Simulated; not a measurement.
Relaxed free-standing sheet of Lu2NF2:

```
CELL_PARAMETERS angstrom
3.34580 0.00000 0.00000
-1.67290 2.89755 0.00000
0.00000 0.00000 34.00000
ATOMIC_POSITIONS crystal
Lu 0.33333 0.66667 0.53786
Lu 0.66667 0.33333 0.46214
N 0.00000 0.00000 0.50000
F 0.66667 0.33333 0.57522
F 0.33333 0.66667 0.42478
```

Theory: DFT PBE+D3(BJ), scalar-relativistic, plane waves, PAW. Cutoff 420 eV; k points 12×12×1 on the computed 5-atom cell (Γ-centred); Gaussian smearing, width 0.10 eV; no spin polarisation. No periodic images along c.

Problem. What do its bands look like near the Fermi level?

Solution. Path Γ–M–K–Γ, 16 steps a segment, one row in 2; levels in eV from the Fermi level, bands counted among those of the PAW valence electrons:

| k (1/Å) | point | band 32 | band 33 | band 34 | band 35 | band 36 | band 37 |
| --- | --- | --- | --- | --- | --- | --- | --- |
| 0.000 | Γ | -4.40 | -3.58 | -3.58 | 0.55 | 1.66 | 1.66 |
| 0.136 |  | -4.38 | -3.69 | -3.60 | 0.70 | 1.37 | 1.68 |
| 0.271 |  | -4.36 | -3.96 | -3.65 | 0.91 | 1.08 | 1.80 |
| 0.407 |  | -4.33 | -4.26 | -3.71 | 0.40 | 1.48 | 2.05 |
| 0.542 |  | -4.54 | -4.31 | -3.76 | -0.09 | 1.86 | 2.32 |
| 0.678 |  | -4.75 | -4.29 | -3.80 | -0.51 | 2.23 | 2.75 |
| 0.813 |  | -4.90 | -4.26 | -3.82 | -0.83 | 2.49 | 3.23 |
| 0.949 |  | -5.01 | -4.23 | -3.83 | -1.03 | 2.58 | 3.64 |
| 1.084 | M | -5.05 | -4.22 | -3.83 | -1.09 | 2.60 | 3.89 |
| 1.163 |  | -5.04 | -4.22 | -3.87 | -1.02 | 2.62 | 3.86 |
| 1.241 |  | -5.03 | -4.23 | -4.00 | -0.83 | 2.67 | 3.59 |
| 1.319 |  | -5.01 | -4.24 | -4.16 | -0.54 | 2.75 | 3.23 |
| 1.397 |  | -4.99 | -4.34 | -4.26 | -0.16 | 2.83 | 2.88 |
| 1.476 |  | -4.96 | -4.51 | -4.27 | 0.27 | 2.54 | 2.82 |
| 1.554 |  | -4.93 | -4.66 | -4.29 | 0.75 | 2.24 | 2.62 |
| 1.632 |  | -4.90 | -4.77 | -4.29 | 1.25 | 1.99 | 2.31 |
| 1.710 | K | -4.85 | -4.85 | -4.30 | 1.55 | 1.99 | 1.99 |
| 1.867 |  | -4.90 | -4.69 | -4.29 | 1.26 | 1.38 | 2.94 |
| 2.023 |  | -4.86 | -4.49 | -4.29 | 0.89 | 1.02 | 3.27 |
| 2.180 |  | -4.75 | -4.31 | -4.25 | 0.58 | 0.91 | 3.22 |
| 2.336 |  | -4.58 | -4.31 | -4.04 | 0.49 | 0.95 | 2.70 |
| 2.493 |  | -4.34 | -4.32 | -3.84 | 0.62 | 1.09 | 2.04 |
| 2.649 |  | -4.35 | -4.03 | -3.69 | 0.94 | 1.15 | 1.55 |
| 2.806 |  | -4.38 | -3.72 | -3.60 | 0.75 | 1.34 | 1.60 |
| 2.962 | Γ | -4.40 | -3.58 | -3.58 | 0.55 | 1.66 | 1.66 |

Band gap: none (metal or semimetal).

Spin-orbit coupling is left out, which matters for the bands of heavy elements. Spin polarisation was left out, and a magnetic state may lie lower. The sheet is a generated trial structure of the M2XT2 type, which may not exist.

Run time: the PBE+D3(BJ) single point behind this (5 atoms in its input) took 32 s (wall time) on 4 threads of Arm Neoverse V2, with a peak memory of 0.98 GiB. Launch command: `dft run input.yaml --threads 4 --pin off --max-ram 10240MiB --backend cpu --events-out ev --progress --plain --runs-dir out`. The host was shared, so the time is rough. The program was a development build.
